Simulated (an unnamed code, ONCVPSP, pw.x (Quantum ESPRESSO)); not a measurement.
# Tl: does the ONCV potential hold in the solid?

- Element: thallium
- Generator: ONCVPSP 4.0.1.1 (patched build)
- Type: optimised norm-conserving Vanderbilt (ONCV)
- Functional: PBEsol
- Relativity: scalar-relativistic
- Frozen core: [Xe] 4f14
- Valence charge: 13
- Reference configuration: 5d10 6s2 6p1
- Partial waves: 6s: rc 2.10 bohr, ncon 3, nbas 6, qcut 3.2 1/bohr, 2 projectors, debl 2.1 Ha; 6p: rc 2.95 bohr, ncon 4, nbas 7, qcut 2.3 1/bohr, 3 projectors, debl 0.4 Ha; 5d: rc 1.50 bohr, ncon 4, nbas 9, qcut 10.6 1/bohr, 2 projectors, debl 1.5 Ha; f scattering state at 0.09 Ha: rc 3.15 bohr, ncon 4, nbas 8, qcut 4 1/bohr, 1 projector
- Local potential: polynomial inside 1.40 bohr (lpopt 4, dvloc0 4 Ha)
- Core correction: none

Atomic tests: cutoffs needed: 23 Ha and 27 Ha (the cutoffs (Ha) at which the residual kinetic energy of the hardest occupied pseudo-wave falls to 1 and 0.1 mHa per electron); ghost test: no bound ghost flagged; GHOST(+) flagged for s at 63.7 eV, p at 89.7 eV; configuration tests: 1 of 4 tests not solved or not reliable.

Crystal test: bcc Tl in pw.x 7.5, no spin, 12³ k-points, Fermi–Dirac smearing 0.01 Ry, cutoffs 65/260 Ry. The reference is all-electron LAPW (unnamed code) with the same functional, mesh and smearing; V0 and B0 come from Birch–Murnaghan fits to the pressures at five volumes. Errors are pseudo minus all-electron; Δ is the rms difference of the E(V) curves that follow from these fits, minima aligned, over ±6 % about the mean V0. Mesh and smearing are coarse, so the numbers serve the comparison and aren't converged zero-temperature values; the lattice is a test structure that the element need not adopt.

| V (Å³/atom) | P all-electron (GPa) | P pseudo (GPa) |
| --- | --- | --- |
| 27.408 | 1.79 | 1.80 |
| 28.130 | 0.69 | 0.69 |
| 28.851 | -0.24 | -0.25 |
| 29.572 | -1.03 | -1.05 |
| 30.294 | -1.71 | -1.73 |

All-electron: a0 = 3.855 Å (V0 = 28.65 Å³/atom), B0 = 35.7 GPa.

Pseudopotential: mean pressure error (GPa): -0.01; a0 (Å): 3.855; a0 error (%): -0.01; B0 error (%): +0.9; Δ (meV/atom): 0.1. Atomic configuration tests: 1 of 4 tests not solved or not reliable.

Task: At the middle volume, how do free energy and pressure move when the wave cutoff is lowered (ecutrho kept at four times it)?

Result:

| cutoff (Ry) | shift of F (meV/atom) | shift of P (GPa) |
| --- | --- | --- |
| 29 | +11952.0 | -227.95 |
| 39 | +1682.6 | -52.88 |
| 52 | +55.0 | -3.49 |

Input at the middle volume:

```
&control
  calculation='scf', prefix='x', pseudo_dir='./', outdir='./tmp', tstress=.true., disk_io='low'
/
&system
  ibrav=0, nat=1, ntyp=1, ecutwfc=65, ecutrho=260, nbnd=14,
  occupations='smearing', smearing='fd', degauss=0.01
/
&electrons
  conv_thr=1e-09, mixing_beta=0.4, electron_maxstep=70
/
ATOMIC_SPECIES
Tl 1.0 Tl.UPF
CELL_PARAMETERS angstrom
  -1.93211791 1.93211791 1.93211791
  1.93211791 -1.93211791 1.93211791
  1.93211791 1.93211791 -1.93211791
ATOMIC_POSITIONS crystal
Tl 0.0000 0.0000 0.0000
K_POINTS automatic
12 12 12 0 0 0
```

```bash
pw.x < Tl.scf.in > Tl.scf.out
```

Lines of the output:

```
Message from routine setup:
     using ibrav=0 with symmetry is DISCOURAGED, use correct ibrav instead
     lattice parameter (alat)  =       6.3240  a.u.
     unit-cell volume          =     194.6962 (a.u.)^3
     number of electrons       =        13.00
     number of Kohn-Sham states=           14
     kinetic-energy cutoff     =      65.0000  Ry
     charge density cutoff     =     260.0000  Ry
     scf convergence threshold =      1.0E-09
     Exchange-correlation= PBESOL
     number of k points=    72  Fermi-Dirac smearing, width (Ry)=  0.0100
     iteration #  1     ecut=    65.00 Ry     beta= 0.40
     total energy              =    -100.41729484 Ry
     estimated scf accuracy    <       0.00635516 Ry
     iteration #  2     ecut=    65.00 Ry     beta= 0.40
     total energy              =    -100.41780475 Ry
     estimated scf accuracy    <       0.00056473 Ry
     iteration #  3     ecut=    65.00 Ry     beta= 0.40
     total energy              =    -100.41788553 Ry
     estimated scf accuracy    <       0.00006557 Ry
     iteration #  4     ecut=    65.00 Ry     beta= 0.40
     total energy              =    -100.41788807 Ry
     estimated scf accuracy    <       0.00000188 Ry
     iteration #  5     ecut=    65.00 Ry     beta= 0.40
     total energy              =    -100.41788851 Ry
     estimated scf accuracy    <       0.00000012 Ry
     iteration #  6     ecut=    65.00 Ry     beta= 0.40
     total energy              =    -100.41788855 Ry
     estimated scf accuracy    <       0.00000007 Ry
     iteration #  7     ecut=    65.00 Ry     beta= 0.40
     total energy              =    -100.41788856 Ry
     estimated scf accuracy    <          2.4E-09 Ry
     iteration #  8     ecut=    65.00 Ry     beta= 0.40
     total energy              =    -100.41788856 Ry
     estimated scf accuracy    <          1.1E-09 Ry
     iteration #  9     ecut=    65.00 Ry     beta= 0.40
     the Fermi energy is    10.3999 ev
!    total energy              =    -100.41788856 Ry
     estimated scf accuracy    <          1.0E-10 Ry
     smearing contrib. (-TS)   =      -0.00231321 Ry
     The total energy is F=E-TS. E is the sum of the following terms:
     one-electron contribution =     -23.90234538 Ry
     hartree contribution      =      20.89850760 Ry
     xc contribution           =     -13.18807346 Ry
     ewald contribution        =     -84.22366411 Ry
     convergence has been achieved in   9 iterations
          total   stress  (Ry/bohr**3)                   (kbar)     P=       -2.53
```

The run at the middle volume (72 k-points, 9 iterations) took about 26 s on one core of a shared host (Neoverse-V2, 32 threads, 247 GiB, load 10).
